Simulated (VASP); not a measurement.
Runs of VASP 6.6.1 on CeN. The structure is cubic, space group Fm-3m (No. 225). Conventional cell: a = 5.011 Å, b = 5.011 Å, c = 5.011 Å, α = 90.00°, β = 90.00°, γ = 90.00°. Around Ce (site symmetry m-3m) lie 6 N at 2.51 Å. N (site symmetry m-3m) has 6 Ce at 2.51 Å as nearest neighbours. The cell was built by a generator and isn't the measured one.

```csv
spin,U,fixed moment (μB),gap on the mesh (eV),pressure (GPa),moment (μB)
"collinear, random start",Ce f U = 4 eV,-,none,-3.8,0.00
"collinear, ferromagnetic start",Ce f U = 5 eV,0,-,-3.8,0.00
"collinear, ferromagnetic start",Ce f U = 5 eV,-,none,-3.8,0.00
"collinear, ferromagnetic start",Ce f U = 4 eV,4,-,11.6,4.00
"collinear, random start",Ce f U = 5 eV,-,none,-3.8,0.00
"non-collinear, random start, SOC",Ce f U = 4 eV,-,-,(a),0.00
"collinear, zero start",Ce f U = 5 eV,-,none,-3.8,0.00
"collinear, zero start",Ce f U = 4 eV,-,none,-3.8,0.00
```

Alike in all rows: task single point; level LDA+U; potentials or basis VASP PAW LDA potentials, release 64 (Ce, N); cell as given; k mesh 7 × 7 × 7; cutoff (eV) 520; smearing gaussian 0.05 eV.

Task: Estimate the missing entries.

Result: (a) -3.5.

Caveats: the magnetic or orbital state may not be the lowest; spin-orbit coupling is left out, which moves the levels of the heavy elements (some runs); the total moment is fixed, so each spin has its own Fermi level (some runs); the moment is held away from its start (some runs).

A k mesh can miss the band edges, and rows without SOC leave out spin-orbit coupling on Ce.

A gap of «none» marks a metal or a gap under the smearing width.

Wall-clock times with 2 atoms in the input: LDA+U single point (7 runs), 27 to 48 s each; LDA+U single point with spin-orbit coupling, 9.7 min. They ran on one MPI rank of Intel Xeon Platinum 8559C (Emerald Rapids). Launch command of the longest: `mpirun -np 1 vasp_ncl > vasp.out`. Each time covers all that its run computed. The hosts were shared with other jobs.
